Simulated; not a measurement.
Computed with DFT PBE, scalar-relativistic, plane waves, PAW. Settings: cutoff 420 eV, Γ-centred meshes spaced at most about 0.3 Å⁻¹, and about 0.25 Å⁻¹ or finer for metals (2π included), Gaussian smearing. No spin polarisation.

All energies are static (0 K, no zero-point motion).

Two forms of Cd₃Te were relaxed alike.

A.

```
CELL_PARAMETERS angstrom
5.99880 0.00000 0.00000
0.00000 5.99880 0.00000
0.00000 0.00000 5.99880
ATOMIC_POSITIONS crystal
Cd 0.00000 0.50000 0.25000
Cd 0.00000 0.50000 0.75000
Cd 0.25000 0.00000 0.50000
Cd 0.75000 0.00000 0.50000
Cd 0.50000 0.75000 0.00000
Cd 0.50000 0.25000 0.00000
Te 0.00000 0.00000 0.00000
Te 0.50000 0.50000 0.50000
```

B.

```
CELL_PARAMETERS angstrom
4.69299 0.00000 0.00000
0.00000 4.69299 0.00000
0.00000 0.00000 4.69299
ATOMIC_POSITIONS crystal
Cd 0.50000 0.50000 0.00000
Cd 0.50000 0.00000 0.50000
Cd 0.00000 0.50000 0.50000
Te 0.00000 0.00000 0.00000
```

Question: Which would you expect to be lower, and how large is the difference?

Answer: B is lower, by 36 meV/atom. A has the A15 type, space group Pm-3n (No. 223), 27.0 Å³/atom and no gap on its mesh; B has the Cu3Au (L1_2) type, space group Pm-3m (No. 221), 25.8 Å³/atom and no gap. Counting Cd atoms around Te (those within 1.25 times the shortest such distance or 1.15 times the sum of covalent radii, 1.27 where that leaves under three; the shortest distance is added where it exceeds 1.18 times the sum of covalent radii), A has Te 12 from 3.4 Å and B has Te 12. The denser one is the lower, and pressure would at first widen the difference. Even the lower one lies +0.07 eV/atom against the reference forms of the elements (uncorrected), so neither is stable at this level. In A, Cd is surrounded by 2 Cd at 3.00 Å, 4 Te at 3.35 Å and 8 Cd at 3.67 Å; around Te lie 12 Cd at 3.35 Å. In B, Cd has 4 Te at 3.32 Å and 8 Cd at 3.32 Å; around Te lie 12 Cd at 3.32 Å. Both come from invented guesses. The lowest form computed isn't among them: it has space group R-3c (No. 167), 27.8 Å³/atom and lies 99 meV/atom below the best shown.

These runs have no spin–orbit coupling, which can matter for Te. Cells relaxed within their symmetry can be saddle points. Some candidate types were left out of the draw beforehand, so a known form may be missing.
